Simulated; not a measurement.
The system is TaN.

```
Ta N
1.0
     3.66304    0.00000    0.00000
     0.00000    3.66304    0.00000
     0.00000    0.00000    4.56049
Ta N
2 2
Direct
  0.00000 0.50000 0.00000
  0.50000 0.00000 0.50000
  0.00000 0.00000 0.25000
  0.00000 0.00000 0.75000
```

The cell comes from a database or a generator and needn't be the stable form of this composition.

Program: an electronic-structure code. Alike in all runs: potentials or basis built-in PAW; no spin polarisation; cell as given; k mesh 4 × 4 × 4; smearing fermi-dirac 0.05 eV; the mesh is coarse, so values aren't converged.

**Question.** Order these runs on this cell by their pressure, lowest first.
A. level r2SCAN; cutoff (eV) 500; points for each segment of the path 14
B. level LDA; cutoff (eV) 420; points for each segment of the path 14
C. level r2SCAN0; cutoff (eV) 500
D. level HSE06; cutoff (eV) 420; points for each segment of the path 4

**Answer.** B (-28.9 GPa), C (-26.5 GPa), D (-24.7 GPa), A (-23.0 GPa).

Caveats: all runs use coarse meshes; the PAW data sets come from PBE, with cores solved anew for the run's functional, which leaves a small shift of forces and pressure; the thresholds are loose for stress (some runs); the pressure on the cell as given is tens of GPa (some runs).

Wall time of the runs with 4 atoms in the input: LDA band structure, 4.2 s; r2SCAN band structure, 6.1 s; r2SCAN0 single point, 29 s; HSE06 band structure, 2 min. They ran on 2 threads of Arm Neoverse V2. The times give a sense of scale, and aren't a controlled comparison. The hosts were shared, so the times are rough. The program was a development build.
